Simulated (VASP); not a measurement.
Here is a VASP 6.6.1 calculation.

File INCAR:

```
SYSTEM = AlGaN2
PREC = Normal ; ENCUT = 520
EDIFF = 1E-4 ; ISMEAR = 0
SIGMA = 0.15 ; LREAL = .FALSE.
LASPH = .TRUE. ; NELM = 60
ALGO = Fast ; ISIF = 3
LWAVE = .FALSE. ; LCHARG = .FALSE.
GGA = PE ; IBRION = 2
NSW = 24 ; EDIFFG = -0.08
KPAR = 4
```

Contents of KPOINTS:

```
regular mesh
0
G
  5 5 2
  0 0 0
```

Contents of POSCAR:

```
AlGaN2
1.0
    3.3695478400      0.0000000000      0.0000000000
   -1.6847739200      2.9181140300      0.0000000000
    0.0000000000      0.0000000000     11.9184655800
Al Ga N
2 2 4
Direct
    0.3333333300      0.6666666700      0.2500000000
    0.6666666700      0.3333333300      0.7500000000
    0.0000000000      0.0000000000      0.0000000000
    0.0000000000      0.0000000000      0.5000000000
    0.3333333300      0.6666666700      0.0834000000
    0.6666666700      0.3333333300      0.5834000000
    0.3333333300      0.6666666700      0.4166000000
    0.6666666700      0.3333333300      0.9166000000
```

Potentials or basis: VASP PAW PBE potentials, release 64 (Al, Ga_d, N).

Launch:

```sh
$ cat potpaw_PBE.64/Al/POTCAR potpaw_PBE.64/Ga_d/POTCAR potpaw_PBE.64/N/POTCAR > POTCAR
$ mpirun -np 4 vasp_std > vasp.out
```

(1) Estimate the relaxed cell.

(2) Predict the relaxed volume.

Results:

(1) a = 3.220 Å, b = 3.220 Å, c = 11.154 Å, α = 90.00°, β = 90.00°, γ = 120.00°.

(2) 12.52 Å³/atom.

Caveat: the k mesh is coarse (spacing up to 0.43 Å⁻¹), so the values aren't converged.

Run time: the PBE cell relaxation behind this (8 atoms in its input) took 29 s of wall time on 4 MPI ranks of Intel Xeon 6975P-C (Granite Rapids). The host was shared with other jobs.
